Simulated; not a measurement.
Lattice vibrations of BeCl2 at Γ

The calculation used DFT PBE, scalar-relativistic, plane waves, PAW. Settings: 420 eV plane-wave cutoff, Γ-centred 6×6×6 mesh, fixed occupations. No spin polarisation. Phonons by linear response, acoustic sum rule imposed.

The cell, relaxed at this level:
```
CELL_PARAMETERS angstrom
4.79702 2.76956 3.22825
-4.79702 2.76956 3.22825
0.00000 -5.53912 3.22825
ATOMIC_POSITIONS crystal
Be 0.71402 0.28598 0.50000
Be 0.50000 0.71402 0.28598
Be 0.28598 0.50000 0.71402
Cl 0.69053 0.00000 0.30947
Cl 0.70805 0.50000 0.29195
Cl 0.50000 0.29195 0.70805
Cl 0.00000 0.30947 0.69053
Cl 0.30947 0.69053 0.00000
Cl 0.29195 0.70805 0.50000
```

The cell was found from a structure generator's guess, not taken from experiment.

Optical modes at Γ (transverse, no macroscopic field); i marks an imaginary frequency:
| frequency (cm⁻¹) | degeneracy | IR intensity of the level ((D/Å)²/amu) |
| --- | --- | --- |
| 54i | 1 | 0.00 |
| 37 | 2 | 0.04 |
| 121 | 2 | 0.10 |
| 142 | 1 | 0.00 |
| 148 | 2 | 0.04 |
| 161 | 1 | 0.08 |
| 194 | 2 | 0.34 |
| 204 | 1 | 1.26 |
| 234 | 1 | 0.00 |
| 335 | 2 | 0.03 |
| 383 | 1 | 32.31 |
| 427 | 2 | 40.68 |
| 503 | 1 | 1.47 |
| 512 | 2 | 3.66 |
| 567 | 1 | 0.00 |
| 629 | 2 | 15.42 |

1 of the 24 optical modes are unstable, so the structure is a saddle point of the energy and would distort without enlarging its cell.

| Item | Value |
| --- | --- |
| Electronic dielectric constant ε∞ (principal values) | 2.28, 2.28, 2.38 |
| Refractive index √ε∞, mean | 1.52 |
| Kohn–Sham gap on the mesh | 5.86 eV |
| Cost | 24 min on 1 thread of Arm Neoverse V2 (shared host), peak memory 1.8 GiB |

Born effective charges (e):
| atom | Z*xx | Z*yy | Z*zz | mean |
| --- | --- | --- | --- | --- |
| Be (atom 1) | 1.97 | 1.64 | 1.93 | 1.84 |
| Cl (atom 4) | -0.77 | -0.61 | -1.62 | -1.00 |
| Cl (atom 5) | -1.40 | -0.83 | -0.31 | -0.85 |
